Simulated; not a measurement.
Consider a crystal of TiIn4 in space group P6/mmm (No. 191), with Ti on 1a; In on 4h.

Theory: DFT PBE, scalar-relativistic, plane waves, PAW. Cutoff 420 eV, Γ-centred mesh, Gaussian smearing, collinear spin.

The zero of energy is the elements' standard structures at the same level; no fitted shifts are applied.

Question: Which cell and coordinates does it relax to?

Answer:

Space group P6/mmm (No. 191). a = 4.892 Å, b = 4.892 Å, c = 6.372 Å, α = 90.00°, β = 90.00°, γ = 120.00°
| atom | site | symmetry | x | y | z |
| --- | --- | --- | --- | --- | --- |
| Ti | 1a | 6/mmm | 0.0000 | 0.0000 | 0.0000 |
| In | 4h | 3m. | 0.3333 | 0.6667 | 0.2524 |

Around Ti lie 12 In at 3.25 Å; In has 3 In at 2.82 Å, 2 In at 3.16–3.22 Å and 3 Ti at 3.25 Å. Another local minimum with the same sites may exist.

Question: And its energy and gap?

Answer: The formation energy is +0.25 eV/atom, the gap on the 12×12×6 mesh of the 5-atom cell is 0 eV (a metal) and the net moment per atom is 0.25 μB. The moment by site is Ti 1.1 μB. It can't be a ground state, since the elements alone are lower.

The last run used collinear spin and Gaussian smearing of 0.10 eV. Another magnetic order may lie lower. Symmetry constrained the relaxation, so the result can be a saddle point. Another cell of TiIn4 relaxed alike but without spin, in Im-3m, lies 211 meV/atom lower, so this cell isn't the stable form at this level. Site moments count only spheres around the atoms; the net moment includes the space between them.

Wall times with 5 atoms in the input, where recorded: PBE single point (2 runs), 5.8 to 35 s each; PBE cell relaxation (4 runs), 21 s to 5.1 min each. They ran on one thread of Arm Neoverse V1. Launch command: `dft run input.yaml --threads 1 --pin off --max-ram 2560MiB --backend cpu --events-out ev --progress --plain --runs-dir out`. Each time covers all that its run computed. The hosts were shared, so the times are rough. The program was a development build.
